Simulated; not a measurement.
# Two states of Mn3SnNF

```yaml
crystal:
  lattice:
    - [4.22135, 0.08342, 0.01134]
    - [0.08342, 4.27209, -0.09610]
    - [0.01134, -0.09610, 4.36741]
  atoms:
    - { symbol: Sn, position: [0.97418, 0.96802, 0.01036] }
    - { symbol: Mn, position: [0.01963, 0.53626, 0.46438] }
    - { symbol: Mn, position: [0.56504, 0.99824, 0.52546] }
    - { symbol: Mn, position: [0.48197, 0.46332, 0.95742] }
    - { symbol: N, position: [0.52462, 0.47971, 0.52820] }
    - { symbol: F, position: [0.98470, 0.04680, 0.50934] }
```

Single point with r2SCAN, with U_eff = 5.92 eV on Mn d, V = 1.25 eV between Mn d and F p within 2.152 Å (all-electron-ortho-atomic projectors). Cutoff 500 eV, PAW datasets, 4×4×4 Γ-centred k mesh, cold filling (width 0.0196 eV).

State A: Mn2 up, Mn3 down, Mn4 up (collinear spin). State B: Mn2 up, Mn3 up, Mn4 down (collinear spin).

Problem. Compare the two self-consistent states.

Solution. State B is lower by 9.3 meV an atom at zero smearing. So small a gap isn't resolved on this mesh where a state is a metal.

| state | free energy (meV/atom) | largest moment in a small sphere (μB) | net moment (μB/cell) | gap on mesh (eV) | pressure (GPa) | largest force (eV/Å) |
| --- | --- | --- | --- | --- | --- | --- |
| A | 9.3 | 4.14 | 4.52 | metal | 39.1 | 6.38 |
| B | 0.0 | 4.13 | 4.84 | metal | 38.3 | 6.33 |

Origin: a cell with a point defect, so it need not be a known compound. Caveats: another magnetic order, which this cell may not hold, can open a gap; the k mesh is coarse if the cell is a metal; atoms or cell far from equilibrium.

Of two timed runs behind this (inputs of 6 atoms), the shorter needed 1.8 min of wall time and the longer 3.1 min, on one thread of Arm Neoverse V1. Launch command: `dft run input.yaml --threads 1 --pin off --max-ram 2560MiB --backend cpu --events-out ev --progress --plain --runs-dir out`. The hosts were shared with other jobs. The program was a development build.
